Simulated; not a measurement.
Method: DFT PBE, scalar-relativistic, plane waves, PAW. Cutoff 420 eV, Γ-centred meshes of about 0.25 Å⁻¹ or finer for metals and 0.3 Å⁻¹ for insulators (2π included), Gaussian smearing. No spin polarisation.

These are static total energies at zero pressure.

Two relaxed structures of CsRu4:

A.

```
Cs Ru
1.0
     5.68100    0.00000    0.00000
     0.00000    5.68100    0.00000
     0.00000    0.00000   12.84439
Cs Ru
2 8
Direct
  0.00000 0.00000 0.22854
  0.00000 0.00000 0.77146
  0.20535 0.50000 0.59588
  0.79465 0.50000 0.59588
  0.50000 0.20535 0.59588
  0.50000 0.79465 0.59588
  0.79465 0.50000 0.40412
  0.20535 0.50000 0.40412
  0.50000 0.20535 0.40412
  0.50000 0.79465 0.40412
```

B.

```
Cs Ru
1.0
     3.26491   -2.87846    0.00000
     3.26491    2.87846    0.00000
    -3.00483    0.00000    6.58595
Cs Ru
1 4
Direct
  0.00000 0.00000 0.00000
  0.63666 0.63666 0.33707
  0.36334 0.36334 0.66293
  0.77731 0.22269 0.50000
  0.22269 0.77731 0.50000
```

Question: Which is lower in energy, and by how much?

Answer: They are level within the accuracy (3 meV/atom apart, with B the lower in these runs). A has space group P4/mmm (No. 123), 41.5 Å³/atom and no gap on its mesh; B has space group C2/m (No. 12), 24.8 Å³/atom and no gap. Counting all near atoms (those within 1.25 times the shortest distance at each site; a slash parts the counts of unlike sites), A has Cs 8, Ru 4 and B has Cs 22, Ru 4/5. Even the lower one lies +0.92 eV/atom against the reference forms of the elements (uncorrected), so neither is stable at this level. In A, Cs has 8 Ru at 3.81 Å; around Ru lie 4 Ru at 2.33–2.46 Å, 4 Ru at 3.35–3.42 Å and 2 Cs at 3.81 Å. In B, Cs has 16 Ru at 3.64–4.06 Å and 4 Cs at 4.35 Å; around Ru on a site of symmetry m lie 2 Ru at 2.37 Å, 2 Ru at 2.52 Å, 3 Ru at 3.50–3.63 Å and 4 Cs at 3.64–4.05 Å; around Ru on a site of symmetry 2 lie 2 Ru at 2.37 Å, 3 Ru at 2.52–2.56 Å, 3 Ru at 3.19–3.28 Å and 4 Cs at 3.84–4.06 Å. Both come from trial cells of a structure search, whose lowest cell (P-3m1, 25.9 Å³/atom) lies 38 meV/atom below the lower of the two.

For metals, differences of a few meV/atom aren't resolved. Trial moments fell under 0.15 μB along the way in P4/mmm and C2/m; another start might hold them. Cells relaxed within their symmetry can be saddle points. Some structure types and database cells were kept out of the candidates from the start, so a known form may be missing.

Wall times with 5 to 10 atoms in the input, where recorded: PBE single point (2 runs), 26 to 73 s each on one thread; PBE cell relaxation (3 runs), 81 s to 3.3 min each on 1 to 4 threads. They ran on Arm Neoverse V2. Launch command of the longest: `dft run input.yaml --threads 1 --pin off --max-ram 2560MiB --backend cpu --events-out ev --progress --plain --runs-dir out`. Each time covers all that its run computed. The hosts were shared, and the program was a development build.
